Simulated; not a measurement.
Notes on B

```yaml
crystal:
  lattice:
    - [0.96853, 1.82852, 0.01604]
    - [-1.10729, 1.90863, -0.03596]
    - [0.16840, -0.03723, 6.92957]
  atoms:
    - { symbol: B, position: [0.93822, 0.03526, 0.00685] }
    - { symbol: B, position: [0.91897, 0.05920, 0.49782] }
    - { symbol: B, position: [0.47703, 0.34814, 0.74670] }
    - { symbol: B, position: [0.49407, 0.70072, 0.26614] }
```

Single point with PBE, no spin polarisation. Cutoff 420 eV, PAW datasets, 10×9×3 Γ-centred k mesh, fermi-dirac filling (width 0.1 eV).

Task: Where is the largest force?

Result: The largest is on B3: 0.56 eV/Å, components (0.56, 0.03, 0.01). It makes 68° with the line to a nearest neighbour, B2 at 1.87 Å.

Task: Is the cell too large or too small?

Result: The pressure is -18.9 GPa (compression positive), so with the atoms held at these fractions the cell would first shrink. The principal stresses -46.3, -12.3, 2.0 GPa differ, so its shape would change too.

Task: Metal or insulator?

Result: It is a metal, with about 1 states/eV a cell as the mean within 0.25 eV of the Fermi level, mostly B p (71 %) and B s (27 %).

Origin: a cell with some sites substituted, so it need not be a known compound. Caveats: the k mesh is coarse if the cell is a metal; atoms or cell far from equilibrium.

The run behind this (4 atoms in its input) needed 22 s on 2 threads (processor not recorded). The program was a development build.
